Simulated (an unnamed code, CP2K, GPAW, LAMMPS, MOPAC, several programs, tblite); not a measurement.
## CsI (NiAs type) from semi-empirical methods to plane-wave DFT

CsI built on the NiAs prototype, relaxed with r2SCAN in the unnamed code, was computed with several methods. It is hexagonal, P6_3/mmc (No. 194); conventional cell a = 5.364 Å, c = 9.455 Å, 58.89 Å³ an atom. Cs has 6 I at 3.90 Å; I has 6 Cs at 3.90 Å. These are computed values for a spin-unpolarised cell that may be hypothetical; none is a measurement.

```
Cs I
1.0
     5.36363    0.00000    0.00000
    -2.68182    4.64504    0.00000
     0.00000    0.00000    9.45478
Cs I
2 2
Direct
  0.00000 0.00000 0.00000
  0.00000 0.00000 0.50000
  0.33333 0.66667 0.25000
  0.66667 0.33333 0.75000
```

Gaps and times are for a single point on this cell; volume and bulk modulus come from each method's own relaxation or energy curve at fixed shape, which is too stiff where a cell has free coordinates or axes. Times are rough, from shared hosts (Arm Neoverse N1), and each method has its own mesh and cell size. A double dagger marks a value from a curve with shape and coordinates held. GFN1-xTB (tblite): levels, charges or heat of formation failed a check of plausibility, so no values are given. A star marks a curve whose lowest point is an end point. PM6 (MOPAC), PM7 (MOPAC), GFN1-xTB (tblite), GFN2-xTB (tblite) treat a cluster of cells at its zone centre, which samples few k points: where these miss a band edge, the gap comes out too large for that reason alone. Gaps from k meshes are read at a limited set of points (mesh, symmetry points, PBE's band edges), so each method's own least gap may be somewhat smaller. Force fields have no electrons; where one was fitted to this phase, its volume and modulus reflect the fit. xTB and the PM methods were fitted mostly to molecules, and can miss a solid's gap by electronvolts. Minimal bases can be far off for gaps. GLLB-SC's gap includes the derivative discontinuity. d marks a direct gap, i an indirect one (no mark: not told apart), a dash a value that wasn't computed or didn't pass its checks.

| method | kind | gap (eV) | own volume (Å³/atom) | bulk modulus (GPa) | atoms computed | processor time |
| --- | --- | --- | --- | --- | --- | --- |
| ffield.eim (LAMMPS) | force field | – | – | – | 4 | – |
| PM7 (MOPAC) | semi-empirical | 9.27 | 64.19*‡ | – | 16 | – |
| PM6 (MOPAC) | semi-empirical | 9.05 | – | – | 16 | – |
| GFN1-xTB (tblite) | tight binding | – | – | – | 16 | – |
| GFN2-xTB (tblite) | tight binding | 8.35 | 64.98*‡ | – | 16 | – |
| light PBE (260 eV, its own mesh) | light plane-wave | 3.87 d | – | – | 4 | 4.3 s |
| PBE/SZV (CP2K) | small basis | 3.12 d | 65.00*‡ | – | 4 | – |
| PBE | semilocal | 3.88 d | 60.78 | 8‡ | 4 | 18 s |
| PBE/DZVP (CP2K) | small basis | 3.84 d | 60.82‡ | 9‡ | 4 | – |
| r2SCAN | semilocal | 4.44 d | 58.89 | 10‡ | 4 | 47 s |
| GLLB-SC (GPAW) | model potential | 7.48 | – | – | 4 | – |

Against r2SCAN (4.44 eV) the nearest gap at the points sampled is that of PBE (-0.56 eV) and the farthest that of PM7 (MOPAC) (+4.84 eV). r2SCAN is only a yardstick of convenience: semilocal gaps usually lie below measured ones, which GLLB-SC and hybrids aim to mend.

Volumes against r2SCAN's: PBE +3.2 %.

Runs without a result: PBE/single zeta (GPAW) (single point).

No spin-orbit coupling is included; it can move band edges with weight on the heavy atoms by tenths of an eV.
